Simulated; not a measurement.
All numbers below come from DFT PBE, scalar-relativistic, plane waves, PAW. All cells share a 420 eV cutoff and Γ-centred k meshes spaced at most about 0.3 Å⁻¹ (about 0.25 or finer for metals, 2π included). Spin is collinear in cells that carry moments; the others ran without spin or lost their moments.

These are static total energies at zero pressure.

Two forms of VMo₃S₈ were relaxed alike.

A. (parallel moments up to 0.8 μB) Space group P-6m2 (No. 187), hexagonal, a = 3.185 Å, c = 28.926 Å. V is surrounded by 6 S at 2.36 Å; Mo on a site of symmetry -6m2 is surrounded by 6 S at 2.41 Å; around Mo on a site of symmetry 3m lie 6 S at 2.41 Å; S on its first site is surrounded by 3 V at 2.36 Å; S on its second site has 3 Mo at 2.41 Å; 2 more sites not described.

B. (no moments) Space group P-3m1 (No. 164), trigonal, a = 3.190 Å, c = 27.254 Å. Around V lie 6 S at 2.35 Å; Mo on a site of symmetry 3m is surrounded by 6 S at 2.43 Å; around Mo on a site of symmetry -3m lie 6 S at 2.43 Å; around S on its first site lie 3 Mo at 2.43 Å; S on its second site has 3 Mo at 2.43 Å; 2 more sites not described.

Problem. Which form is favoured at zero pressure, and by what margin per atom?

Solution. A is lower, by 214 meV/atom. A has space group P-6m2 (No. 187), 21.2 Å³/atom and no gap on its mesh; B has space group P-3m1 (No. 164), 20.0 Å³/atom and no gap. Their magnetic states differ too, which can make part of the margin. Both come from invented guesses. Shaken at random and relaxed again, B came back. Checks on A: no imaginary mode at Γ (other wave vectors untested). Checks on B: no imaginary mode at Γ (other wave vectors untested).

Weakly bound directions are ill-defined at this level, which has no dispersion term (P-6m2, P-3m1), and this can change margins and order among such cells. No Hubbard U is applied to the 3d shell of V. The magnetic state reached may not be the lowest. Some candidate types were left out of the draw beforehand, so a known form may be missing.
